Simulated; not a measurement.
# 5 guesses for BeSe₃ and where they end

Computed with DFT PBE, scalar-relativistic, plane waves, PAW. Settings: cutoff 420 eV, Γ-centred meshes spaced at most about 0.3 Å⁻¹, and about 0.25 Å⁻¹ or finer for metals (2π included), Gaussian smearing. No spin polarisation in the final relaxations.

Each guess was relaxed in cell and atoms at zero pressure, within the symmetry of its start. Temperature and zero-point effects are left out. Coordination counts Se atoms around Be (those within 1.25 times the shortest such distance or 1.15 times the sum of covalent radii; a plus sign parts nearer from farther groups; the shortest distance is added where it is long for a bond).

```
guess    made from  start group  V start (Å³/atom)            end group  V end (Å³/atom)  coordination at the end  gap on mesh (eV)  E over the lowest end (meV/atom)
    1   EuAu3 type        Fm-3m               22.5  Fm-3m (BiF3 (D0_3))             18.1        Be 8+6 from 2.9 Å                 0                               451
    2  random cell       P6/mmm               25.8               P6/mmm             21.3                     Be 2                 0                               157
    3   Pd3Pb type        Pm-3m               19.7                Pm-3m             18.7         Be 12 from 3.0 Å                 0                               560
    4   TaAl3 type       I4/mmm               22.8               I4/mmm             28.3                     Be 4                 0                                 0
    5   TlPd3 type       I4/mmm               19.3                    ?                ?                        ?                 ?                                 ?
```

Guess 5 as it starts:

```
Be Se
1.0
    -2.20147    2.20147    3.98081
     2.20147   -2.20147    3.98081
     2.20147    2.20147   -3.98081
Be Se
1 3
Direct
  0.00000 0.00000 0.00000
  0.75000 0.25000 0.50000
  0.25000 0.75000 0.50000
  0.50000 0.50000 0.00000
```

Q: Predict the end of this guess and its energy over the lowest end.

A: It ends in the BiF3 (D0_3) type, space group Fm-3m (No. 225), with a = 6.609 Å, 18.0 Å³/atom and no gap. It lies 0.45 eV/atom over the lowest end, within the noise of guess 1 and below guess 3. Counting Se atoms around Be, this end has Be 8+6 from 2.9 Å and the lowest (guess 4) has Be 4. The lowest (guess 4) holds Se–Se nets (shortest 2.51 Å); in this end the shortest Se–Se distance is 2.86 Å, near bonding range too.

```xyz
4
Lattice="0.0000 3.3043 3.3043 3.3043 0.0000 3.3043 3.3043 3.3043 0.0000" Properties=species:S:1:pos:R:3 pbc="T T T"
Be    0.0000    0.0000    0.0000
Se    1.6521    1.6521    1.6521
Se    4.9564    4.9564    4.9564
Se    3.3043    3.3043    3.3043
```

Energies over the elements count from the elements' standard structures at the same level, with no fitted energy shifts.

Q: Is the lowest end bound against the elements?

A: No: its formation energy is +0.26 eV/atom. The separate elements lie lower, so it is unstable against them.

For metals, differences of a few meV/atom aren't resolved. Weakly bound directions are ill-defined at this level, which has no dispersion term (I4/mmm, P6/mmm), and this can change margins and order among such cells. A magnetic state wasn't ruled out in cells without spin, among them P6/mmm, Fm-3m at 18.1 Å³/atom, Fm-3m at 18.0 Å³/atom, Pm-3m. The reference form of Se is held partly by dispersion forces, which this level lacks. Cells relaxed within their symmetry can be saddle points. A lower structure may well exist outside this small set. Some types were kept out of the candidates beforehand, so the set may lack a known form.

The two ends with few Se neighbours around Be lie well below the three densely packed ones, though energy doesn't simply fall with coordination: two-coordinate Be lies above four-coordinate Be. Beryllium is small and bonds through 2s and 2p orbitals, which favour few, short, polar bonds. The intermetallic packings instead leave it in an oversized cage, with Se no nearer than 2.9 Å.

Selenium matters as much. Be supplies two electrons for three Se atoms, too few to make each a selenide ion, so Se–Se bonding is expected. An electron-precise answer would be a bent triselenide chain; the nets at 2.51 Å, longer than a normal single bond, suggest delocalised, electron-rich multicentre bonding instead, in keeping with the missing gap.

The positive formation energy therefore probably reflects these frameworks rather than weak Be–Se affinity: zinc-blende BeSe is a well-known, strongly bound semiconductor, and BeSe plus leftover selenium would be the natural competitor at this composition.

Time and hardware: 5 of the runs behind this (PBE cell relaxation; inputs of 4 atoms) took 31 s to 11 min of wall time each (median 56 s), on one thread of Arm Neoverse V2. Launch command: `dft run input.yaml --threads 1 --pin off --max-ram 2560MiB --backend cpu --events-out ev --progress --plain --runs-dir out`. The hosts were shared, and the program was a development build.
